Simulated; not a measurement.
# TaC: zone-centre modes

Level of theory: DFT PBE, scalar-relativistic, plane waves, PAW. Plane waves to 420 eV; Γ-centred k mesh 18×18×10; Fermi-Dirac smearing of 0.15 eV. No spin polarisation. Phonons by linear response, acoustic sum rule imposed.

The cell, relaxed at this level:
```yaml
crystal:
  lattice:
    - [3.10614, 0.00000, 0.00000]
    - [-1.55307, 2.69000, 0.00000]
    - [0.00000, 0.00000, 5.36257]
  atoms:
    - { symbol: Ta, position: [0.33333, 0.66667, 0.25000] }
    - { symbol: Ta, position: [0.66667, 0.33333, 0.75000] }
    - { symbol: C, position: [0.00000, 0.00000, 0.50000] }
    - { symbol: C, position: [0.00000, 0.00000, 0.00000] }
```

The structure comes from a generated guess, relaxed at this level; another structure or a mixture of phases may lie lower. In a metal, frequencies depend on the k mesh and the smearing, soft modes most. Spin–orbit coupling is left out, which matters for heavy elements.

Problem. Is this structure stable against zone-centre distortions?

Solution. Yes, at Γ: no optical mode is imaginary. Strains and other wave vectors aren't tested by this run.

Problem. List the optical modes at Γ (i marks imaginary ones).

Solution.
```csv
frequency (THz),degeneracy
3.78,2
4.97,1
14.22,1
16.30,2
16.96,2
22.30,1
```

A run of the PBE phonon calculation behind this needed 4.4 min of wall time on one thread of AMD EPYC 9R45 (Zen 5), with a peak memory of 2.1 GiB. The command was `dft run input.yaml --threads 1 --pin off --max-ram 2560MiB --backend cpu --events-out ev --progress --plain --runs-dir out`. The host was shared with other jobs. The program was a development build.
